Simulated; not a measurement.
All numbers below come from an electronic-structure code, DFT PBE, scalar-relativistic, plane waves, PAW. All cells share a 420 eV cutoff and Γ-centred k meshes spaced at most about 0.3 Å⁻¹ (about 0.25 or finer for metals, 2π included). No spin polarisation.

These are static total energies at zero pressure.

Question: Which of these relaxed structures of SiGe₃ is the lowest in energy?
A.

```xyz
4
Lattice="2.9554 0.0000 0.0000 -1.4777 2.5595 0.0000 0.0000 0.0000 9.6434" Properties=species:S:1:pos:R:3 pbc="T T T"
Si    0.0000    0.0000    0.0000
Ge    0.0000    1.7063    2.2813
Ge    0.0000    1.7063    7.3620
Ge    0.0000    0.0000    4.8217
```

B.

```xyz
4
Lattice="2.8688 -4.4450 0.0000 2.8688 4.4450 0.0000 0.0000 0.0000 2.8962" Properties=species:S:1:pos:R:3 pbc="T T T"
Si    0.0000    0.0000    1.4481
Ge    1.4344    2.2225    0.0000
Ge    2.8688    0.0000    1.4481
Ge    1.4344   -2.2225    0.0000
```

Answer: A. The other, B, lies 17 meV/atom higher. Forms: A P-6m2; B Cmmm. Counting Ge atoms around Si (those within 1.25 times the shortest such distance or 1.15 times the sum of covalent radii; the shortest distance is added where it is long for a bond): A has Si 6 from 2.8 Å; B has Si 10 from 2.9 Å. Both come from invented guesses. The lowest form computed isn't among them: it has Si and Ge ordered on diamond sites, space group I-42d (No. 122), 22.9 Å³/atom and lies 0.40 eV/atom below the best shown. Even the lowest of the cells shown lies +0.41 eV/atom against the elements.

For metals, differences of a few meV/atom aren't resolved. Cells relaxed within their symmetry can be saddle points. Some candidate types were left out of the draw beforehand, so a known form may be missing.
